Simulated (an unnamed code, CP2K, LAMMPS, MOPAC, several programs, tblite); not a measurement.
Cd3HgTe4 (ordering on zincblende) from semi-empirical methods to plane-wave DFT

An ordered 8-atom cell of Cd3HgTe4 on the zincblende lattice (I-42m), relaxed with r2SCAN in the unnamed code, was computed with several methods. Space group I-42m (No. 121), tetragonal; conventional cell a = 6.561 Å, c = 13.124 Å, 35.31 Å³ an atom. Cd has 4 Te at 2.84 Å; Te has 3 Cd at 2.84 Å and 1 Hg at 2.85 Å; Hg has 4 Te at 2.85 Å. No spin polarisation. The prototype was imposed, so other structures may be more stable.

```cif
data_structure
_symmetry_space_group_name_H-M 'P 1'
_symmetry_Int_Tables_number 1
_cell_length_a 8.0365
_cell_length_b 8.0365
_cell_length_c 8.0365
_cell_angle_alpha 131.815
_cell_angle_beta 131.815
_cell_angle_gamma 70.522
_cell_volume 282.49
loop_
_atom_site_label
_atom_site_type_symbol
_atom_site_fract_x
_atom_site_fract_y
_atom_site_fract_z
_atom_site_occupancy
Cd1 Cd 0.75000 0.25000 0.50000 1
Te1 Te 0.12530 0.62403 0.00000 1
Cd2 Cd 0.50000 0.50000 0.00000 1
Te2 Te 0.87470 0.87470 0.49874 1
Cd3 Cd 0.25000 0.75000 0.50000 1
Te3 Te 0.62403 0.12530 0.00000 1
Hg1 Hg 0.00000 0.00000 0.00000 1
Te4 Te 0.37597 0.37597 0.50126 1
```

Gaps and times are for a single point on this cell; volume and bulk modulus come from each method's own relaxation or energy curve at fixed shape, which is too stiff where a cell has free coordinates or axes. Times are rough, from shared hosts (Arm Neoverse V1), and each method has its own mesh and cell size. A dagger marks a closed or tiny gap in a crystal that DFT finds insulating: a failure of the method or a wrong SCF state. A double dagger marks a value from a curve with shape and coordinates held. PM6 (MOPAC): levels, charges or heat of formation failed a check of plausibility, so no values are given. A star marks a curve whose lowest point is an end point. PM6 (MOPAC), PM7 (MOPAC), GFN1-xTB (tblite), GFN2-xTB (tblite) treat a cluster of cells at its zone centre, which samples few k points: where these miss a band edge, the gap comes out too large for that reason alone. Gaps from k meshes are read at a limited set of points (mesh, symmetry points, PBE's band edges), so each method's own least gap may be somewhat smaller. Force fields have no electrons; where one was fitted to this phase, its volume and modulus reflect the fit. xTB and the PM methods were fitted mostly to molecules, and can miss a solid's gap by electronvolts. Minimal bases can be far off for gaps. d marks a direct gap, i an indirect one (no mark: not told apart), a dash a value that wasn't computed or didn't pass its checks.

```csv
method,kind,gap (eV),own volume (Å³/atom),bulk modulus (GPa),atoms computed,processor time
CdTeZnSeHgS0.sw (LAMMPS),force field,–,33.91,43‡,8,–
PM6 (MOPAC),semi-empirical,–,–,–,64,–
PM7 (MOPAC),semi-empirical,5.63,31.90*‡,143*‡,64,–
GFN1-xTB (tblite),tight binding,0.00†,–,–,64,–
GFN2-xTB (tblite),tight binding,1.65,37.47‡,30‡,64,–
light PBE (260 eV and a coarse mesh),light plane-wave,0.25 d,–,–,8,9.7 s
PBE/SZV (CP2K),small basis,0.64 d,38.24‡,35‡,8,–
PBE/DZVP (CP2K),small basis,0.37 d,36.94‡,34‡,8,–
PBE,semilocal,0.28 d,36.40,35‡,8,96 s
r2SCAN,semilocal,0.72 d,35.31,40‡,8,3.1 min
```

Against r2SCAN (0.72 eV) and with closed or daggered gaps left aside, the nearest gap at the points sampled is that of PBE/SZV (CP2K) (-0.08 eV) and the farthest that of PM7 (MOPAC) (+4.91 eV). r2SCAN is only a yardstick of convenience: semilocal gaps usually lie below measured ones, which GLLB-SC and hybrids aim to mend.

Volumes against r2SCAN's: CdTeZnSeHgS0.sw (LAMMPS) -4.0 %, PBE +3.1 %.

Runs without a result: GLLB-SC (GPAW) (single point).

Spin-orbit coupling is left out; in compounds of Pb, Bi, Tl or Hg it can lower a gap by up to about 1 eV, split its edges or invert the bands.
